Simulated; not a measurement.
# Eigenvalues along a path: CdSe (wurtzite type)

```
CELL_PARAMETERS angstrom
4.03774 0.00000 0.00000
-2.01887 3.49678 0.00000
0.00000 0.00000 6.74426
ATOMIC_POSITIONS crystal
Cd 0.33333 0.66667 0.00368
Cd 0.66667 0.33333 0.50368
Se 0.33333 0.66667 0.37232
Se 0.66667 0.33333 0.87232
```

The cell comes from a relaxation on PAW files under the same functional, begun from a prototype that needn't be the stable phase.

Level of theory: DFT with PBE, scalar-relativistic, in the program; a Γ-centred 9×9×5 k mesh, Fermi–Dirac smearing of 0.05 eV, no spin polarisation. LAPW: all electrons, basis error target 1 meV/atom.

This run: volume at 0.8 of the series' base cell.

Path points, in fractions of the reciprocal vectors: Γ (0.000, 0.000, 0.000), M (0.500, 0.000, 0.000), K (0.333, 0.333, 0.000), A (0.000, 0.000, 0.500), L (0.500, 0.000, 0.500), H (0.333, 0.333, 0.500). Levels in eV from the valence-band top; bands 37 to 63, counted from the lowest band of the run. The gap is 0.95 eV, the pressure 16.67 GPa.

```
# k(1/Å) point b37 b38 b39 b40 b41 b42 b43 b44 b45 b46 b47 b48 b49 b50 b51 b52 b53 b54 b55 b56 b57 b58 b59 b60 b61 b62 b63
0.000 Γ -13.74 -13.20 -8.72 -8.67 -8.67 -8.56 -8.56 -8.16 -8.16 -8.07 -8.07 -7.72 -5.61 -1.01 -1.01 -0.19 0.00 0.00 0.95 2.52 5.87 5.91 5.91 7.20 7.20 8.06 9.55
0.225 - -13.67 -13.17 -8.69 -8.64 -8.63 -8.53 -8.52 -8.18 -8.16 -8.10 -8.07 -7.67 -5.48 -1.84 -1.27 -1.08 -0.34 -0.15 1.91 3.25 5.36 6.16 6.19 6.85 7.64 7.67 8.49
0.449 - -13.49 -13.09 -8.64 -8.59 -8.53 -8.43 -8.43 -8.22 -8.15 -8.14 -8.05 -7.55 -5.15 -3.20 -2.46 -1.81 -0.81 -0.51 2.87 3.68 5.15 5.90 6.46 7.31 7.80 8.03 8.74
0.674 - -13.29 -13.03 -8.59 -8.56 -8.42 -8.35 -8.28 -8.24 -8.10 -8.03 -8.03 -7.43 -5.04 -4.04 -3.51 -2.27 -1.51 -0.86 3.32 3.44 4.77 6.08 6.41 7.77 8.20 9.49 10.18
0.898 M -13.19 -13.02 -8.58 -8.55 -8.35 -8.32 -8.31 -8.24 -8.07 -8.02 -7.70 -7.54 -5.18 -4.42 -3.57 -2.46 -1.94 -1.00 3.32 3.41 4.53 6.34 6.51 7.64 8.23 10.18 11.14
1.028 - -13.18 -13.02 -8.58 -8.55 -8.33 -8.32 -8.31 -8.23 -8.08 -8.03 -7.69 -7.52 -5.15 -4.41 -3.54 -2.64 -1.97 -1.21 3.67 3.68 4.40 6.32 6.50 7.84 8.16 10.26 10.71
1.158 - -13.15 -13.03 -8.60 -8.51 -8.33 -8.31 -8.28 -8.21 -8.11 -8.06 -7.64 -7.47 -5.03 -4.41 -3.57 -2.93 -2.10 -1.67 3.96 4.42 4.53 6.44 6.47 7.95 8.26 9.69 9.80
1.287 - -13.11 -13.04 -8.62 -8.46 -8.36 -8.30 -8.23 -8.19 -8.13 -8.09 -7.57 -7.44 -4.84 -4.46 -3.86 -2.87 -2.30 -2.08 3.70 4.99 5.35 6.68 6.82 7.64 8.58 8.83 9.21
1.417 K -13.06 -13.06 -8.63 -8.40 -8.40 -8.30 -8.19 -8.19 -8.15 -8.10 -7.48 -7.48 -4.62 -4.62 -4.04 -2.58 -2.58 -2.25 3.59 5.38 5.38 7.27 7.28 7.28 8.29 8.29 9.34
1.676 - -13.20 -13.02 -8.61 -8.50 -8.37 -8.33 -8.23 -8.19 -8.13 -8.13 -7.84 -7.36 -4.92 -4.12 -3.37 -3.31 -1.79 -1.78 4.03 4.54 5.34 5.91 6.73 7.54 7.72 9.01 9.65
1.936 - -13.42 -13.07 -8.60 -8.60 -8.46 -8.44 -8.35 -8.21 -8.17 -8.14 -8.04 -7.50 -5.05 -3.25 -3.01 -2.20 -0.97 -0.94 3.39 4.62 5.05 5.12 6.63 6.70 7.94 8.24 9.57
2.195 - -13.64 -13.16 -8.69 -8.64 -8.62 -8.52 -8.51 -8.18 -8.16 -8.11 -8.06 -7.65 -5.44 -1.99 -1.53 -1.15 -0.39 -0.24 2.10 3.46 5.27 6.04 6.31 6.80 7.68 7.74 8.40
2.455 Γ -13.74 -13.20 -8.72 -8.67 -8.67 -8.56 -8.56 -8.16 -8.16 -8.07 -8.07 -7.72 -5.61 -1.01 -1.01 -0.19 0.00 0.00 0.95 2.52 5.87 5.91 5.91 7.20 7.20 8.06 9.55
2.571 - -13.72 -13.22 -8.71 -8.67 -8.67 -8.56 -8.56 -8.16 -8.16 -8.07 -8.07 -7.83 -5.39 -0.98 -0.98 -0.68 -0.04 -0.04 1.39 2.54 5.76 5.93 5.93 7.11 7.11 7.85 9.69
2.687 - -13.66 -13.28 -8.68 -8.66 -8.66 -8.58 -8.58 -8.15 -8.15 -8.08 -8.08 -8.07 -4.84 -1.51 -0.88 -0.88 -0.16 -0.16 2.04 2.60 5.58 6.01 6.01 6.88 6.88 7.32 9.80
2.804 - -13.57 -13.37 -8.64 -8.64 -8.61 -8.60 -8.60 -8.31 -8.13 -8.13 -8.09 -8.09 -4.10 -2.39 -0.72 -0.72 -0.34 -0.34 2.51 2.68 5.61 6.15 6.15 6.61 6.61 6.63 10.04
2.920 A -13.47 -13.47 -8.62 -8.62 -8.62 -8.62 -8.48 -8.48 -8.11 -8.11 -8.11 -8.11 -3.27 -3.27 -0.54 -0.54 -0.54 -0.54 2.69 2.69 6.00 6.00 6.35 6.35 6.35 6.35 10.40
3.145 - -13.42 -13.42 -8.60 -8.60 -8.59 -8.59 -8.46 -8.46 -8.11 -8.11 -8.10 -8.10 -3.31 -3.31 -1.22 -1.22 -0.75 -0.75 3.36 3.36 5.30 5.30 6.67 6.67 6.72 6.72 10.37
3.370 - -13.28 -13.28 -8.56 -8.56 -8.52 -8.52 -8.36 -8.36 -8.10 -8.10 -8.04 -8.04 -3.74 -3.74 -1.97 -1.97 -1.21 -1.21 3.54 3.54 5.21 5.21 6.97 6.97 7.51 7.51 9.88
3.594 - -13.15 -13.15 -8.55 -8.55 -8.45 -8.45 -8.26 -8.26 -8.07 -8.07 -7.83 -7.83 -4.67 -4.67 -2.02 -2.02 -1.62 -1.62 3.04 3.04 5.02 5.02 7.86 7.86 8.00 8.00 10.15
3.819 L -13.10 -13.10 -8.54 -8.54 -8.43 -8.43 -8.23 -8.23 -8.06 -8.06 -7.63 -7.63 -5.17 -5.17 -1.95 -1.95 -1.79 -1.79 2.83 2.83 4.84 4.84 8.10 8.10 8.10 8.10 11.04
3.948 - -13.09 -13.09 -8.53 -8.53 -8.44 -8.44 -8.23 -8.23 -8.07 -8.07 -7.61 -7.61 -5.15 -5.15 -2.17 -2.17 -1.78 -1.78 3.04 3.04 4.99 4.99 7.27 7.27 8.77 8.77 10.90
4.078 - -13.08 -13.08 -8.51 -8.51 -8.44 -8.44 -8.22 -8.22 -8.09 -8.09 -7.55 -7.55 -5.09 -5.09 -2.64 -2.64 -1.74 -1.74 3.44 3.44 5.44 5.44 6.57 6.57 8.94 8.94 10.69
4.208 - -13.06 -13.06 -8.48 -8.48 -8.45 -8.45 -8.20 -8.20 -8.12 -8.12 -7.48 -7.48 -5.03 -5.03 -3.07 -3.07 -1.69 -1.69 3.73 3.73 5.65 5.65 6.55 6.55 8.80 8.80 10.21
4.337 H -13.05 -13.05 -8.47 -8.47 -8.46 -8.46 -8.17 -8.17 -8.15 -8.15 -7.45 -7.45 -5.02 -5.02 -3.24 -3.24 -1.67 -1.67 3.82 3.82 5.55 5.55 6.82 6.82 8.97 8.97 9.67
4.597 - -13.10 -13.10 -8.50 -8.50 -8.45 -8.45 -8.24 -8.24 -8.11 -8.11 -7.65 -7.65 -4.78 -4.78 -2.73 -2.73 -1.77 -1.77 3.78 3.78 5.70 5.70 6.57 6.57 7.80 7.80 10.70
4.856 - -13.24 -13.24 -8.54 -8.54 -8.50 -8.50 -8.34 -8.34 -8.10 -8.10 -7.98 -7.98 -3.93 -3.93 -1.96 -1.96 -1.68 -1.68 3.97 3.97 5.24 5.24 6.46 6.46 7.63 7.63 10.16
5.116 - -13.40 -13.40 -8.59 -8.59 -8.58 -8.58 -8.45 -8.45 -8.11 -8.11 -8.10 -8.10 -3.33 -3.33 -1.35 -1.35 -0.84 -0.84 3.54 3.54 5.18 5.18 6.57 6.57 6.94 6.94 10.39
5.375 A -13.47 -13.47 -8.62 -8.62 -8.62 -8.62 -8.48 -8.48 -8.11 -8.11 -8.11 -8.11 -3.27 -3.27 -0.54 -0.54 -0.54 -0.54 2.69 2.69 6.00 6.00 6.35 6.35 6.35 6.35 10.40
```

The run behind this (4 atoms in its input) took 74 s of wall time on one thread of Intel Xeon 6975P-C (Granite Rapids), with a peak memory of 0.61 GiB. Command: `dft run input.yaml --threads 1 --pin off --max-ram 3072MiB --backend cpu --events-out ev --progress --plain --runs-dir out`. The host was shared, and the program was a development build.
